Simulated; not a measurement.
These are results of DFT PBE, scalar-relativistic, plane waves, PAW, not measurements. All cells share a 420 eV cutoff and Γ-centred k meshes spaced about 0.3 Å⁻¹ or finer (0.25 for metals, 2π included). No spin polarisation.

Relaxed structures of Zr2GeCl4, with energies over the first row. Coordination counts Cl atoms around Ge and Zr (those within 1.25 times the shortest such distance or 1.15 times the sum of covalent radii; a plus sign parts nearer from farther groups; the shortest distance is added where it is long for a bond; a slash parts the counts of unlike sites).

```csv
#,form,sites,V (Å³/atom),coordination,ΔE (meV/atom)
1,P3m1,"Zr 1a, 1c; Ge 1a; Cl 1a, 1c, 1c, 1a",27.0,"Zr 6, Ge 1+3 from 4.3 Å",0
2,Pm,"Zr 1b, 1a; Ge 1a; Cl 1b, 1b, 1a, 1a",27.9,"Zr 4/6, Ge 6 from 3.3 Å",31
```

A further structure, relaxed alike:

```
CELL_PARAMETERS angstrom
3.34694 0.00000 0.00000
-1.67347 2.89854 0.00000
0.00000 0.00000 17.35336
ATOMIC_POSITIONS crystal
Zr 0.66667 0.33333 0.72106
Zr 0.33333 0.66667 0.27894
Ge 0.00000 0.00000 0.00000
Cl 0.66667 0.33333 0.85901
Cl 0.33333 0.66667 0.14098
Cl 0.66667 0.33333 0.38273
Cl 0.33333 0.66667 0.61727
```

Q: Where does it fall in the ranking, and at what energy?

A: It is the highest, 307 meV/atom above row 1, with space group P-3m1 (No. 164) and 24.0 Å³/atom. Counting Cl atoms around Ge and Zr, this cell has Zr 1+3, Ge 6 from 3.1 Å and row 1 has Zr 6, Ge 1+3 from 4.3 Å. Around Zr lie 1 Cl at 2.39 Å and 3 Cl at 2.64 Å; Ge is surrounded by 6 Cl at 3.12 Å and 6 Ge at 3.35 Å; Cl on its first site is surrounded by 1 Zr at 2.39 Å and 3 Ge at 3.12 Å; around Cl on its second site lie 3 Zr at 2.64 Å and 6 Cl at 3.35 Å.

No dispersion correction is applied, so the spacing and binding between layers, chains or molecules are poorly described (P3m1, Pm, P-3m1), and this can change margins and order among such cells. Trial moments fell under 0.15 μB along the way in P3m1, Pm and P-3m1; another start might hold them. With atoms moved at random, row 1 came back. Row 2 and the further cell had no clear such test and can be saddle points.

Wall times, where recorded: PBE single point (3 runs, 7 atoms), 12 to 79 s each on one thread; PBE cell relaxation (3 runs, 7 atoms), 2.8 to 18 min each on one thread; PBE phonon run, 6.3 min on 3 threads. They ran on Arm Neoverse V1. Launch command of the longest: `dft run input.yaml --threads 1 --pin off --max-ram 2560MiB --backend cpu --events-out ev --progress --plain --runs-dir out`. This isn't a like-for-like benchmark. The hosts were shared, so the times are rough. The program was a development build.
